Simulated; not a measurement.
## SrGaSiH: reading a single point

```yaml
crystal:
  lattice:
    - [2.09008, 3.62013, 0.00000]
    - [-2.09008, 3.62013, 0.00000]
    - [0.00000, 0.00000, 4.93796]
  atoms:
    - { symbol: H, position: [0.66670, 0.66660, 0.90670] }
    - { symbol: Si, position: [0.33330, 0.33340, 0.43520] }
    - { symbol: Sr, position: [0.00000, 0.00000, 0.00000] }
    - { symbol: Ga, position: [0.66670, 0.66660, 0.55670] }
```

Level: LDA, spin-orbit coupling; 420 eV; 7×7×6 Γ-centred mesh; fermi-dirac occupations (width 0.1 eV); the program, fixed geometry.

The state carries no moments; the state need not be the lowest.

Problem. Give the Bader charges.

Solution. Bader charges in e: Sr +1.31, Ga +0.03, Si -0.80, H -0.53. In the mean Sr gives up most and Si takes most.

Problem. Metal or insulator? Give the gap.

Solution. The gap is 0.34 eV, indirect (the least direct gap found is 0.99 eV). A semilocal functional usually gives too small a gap.

Problem. Which atom feels the largest force, and which way?

Solution. The largest is on Si2: 0.27 eV/Å, components (0.00, 0.00, 0.27). It makes 76° with the line to a nearest neighbour, Ga4 at 2.49 Å.

Problem. What does the stress say?

Solution. The pressure is -3.5 GPa (compression positive), so with the atoms held at these fractions the cell would first shrink.

Problem. Is it stable against the elements?

Solution. -0.51 eV an atom against the elements' usual phases (free molecules for gases, crystals otherwise, with no correction for O₂ or N₂), so it is bound against them; other compounds may still compete. Relaxing would lower it.

Origin: a known structure type with other elements, at an estimated volume, so it need not be a known compound.

The run behind this (4 atoms in its input) needed 46 s on 2 threads (processor not recorded). The program was a development build.
